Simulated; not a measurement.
# What DFT gives for Cs₂ThCl₆

```yaml
crystal:
  lattice:
    - [6.82989, 0.41107, 0.10264]
    - [0.40145, 7.19024, -0.43895]
    - [-0.44583, 1.20640, 6.68105]
  atoms:
    - { symbol: Th, position: [0.73136, 0.11709, 0.92397] }
    - { symbol: Cl, position: [0.84423, 0.40167, 0.54469] }
    - { symbol: Cl, position: [0.84588, 0.05415, 0.47437] }
    - { symbol: Cl, position: [0.15612, 0.24910, 0.81191] }
    - { symbol: Cl, position: [0.46424, 0.56069, 0.45095] }
    - { symbol: Cl, position: [0.67695, 0.77496, 0.62201] }
    - { symbol: Cl, position: [0.84763, 0.51931, 0.05803] }
    - { symbol: Cs, position: [0.32517, 0.12250, 0.35964] }
    - { symbol: Cs, position: [0.30857, 0.66883, 0.94700] }
```

Method: PBE, no spin polarisation; PAW, plane waves to 420 eV, 3×3×3 (shifted by 0.5, 0.5, 0.5 steps) mesh, fermi-dirac occupations (width 0.1 eV), atoms fixed.

Forces: The largest is on Th1: 3.74 eV/Å, components (2.23, 1.41, -2.65). It makes 34° with the line to a nearest neighbour, Cl4 at 3.25 Å, pointing towards it.
Electronic structure: Counting bands on this mesh leaves a gap of 0.14 eV, but it is narrow, so a finer mesh and a narrower smearing would have to settle it.
Formation energy: -0.72 eV an atom against the elements' usual phases (free molecules for gases, crystals otherwise, with no correction for O₂ or N₂), so it is bound against them; other compounds may still compete. Relaxing would lower it.
Stress: The pressure is -0.6 GPa (compression positive), so with the atoms held at these fractions the cell would first shrink; the forces are large, so a full relaxation may end otherwise. The principal stresses -3.4, -0.3, 2.0 GPa differ, so its shape would change too.
Contacts: Cl–Cl at 2.56 Å: least valence density 0.33 e/Å³ and ELF 0.19 there. Th–Cl at 3.25 Å: least valence density 0.15 e/Å³ and ELF 0.17 there. Cs–Cl at 3.48 Å: least valence density 0.08 e/Å³ and ELF 0.05 there. Both are smooth PAW fields, read partly inside the augmentation spheres.

Origin: a disordered cell, so it need not be a known compound. Caveats: many states at the Fermi level without spin polarisation, so a magnetic state may lie lower; the k mesh is coarse if the cell is a metal; atoms or cell far from equilibrium; the gap is not wide against the smearing.

Timing: the run behind this (9 atoms in its input) took 41 s of wall time on 2 threads (processor not recorded). The program was a development build.
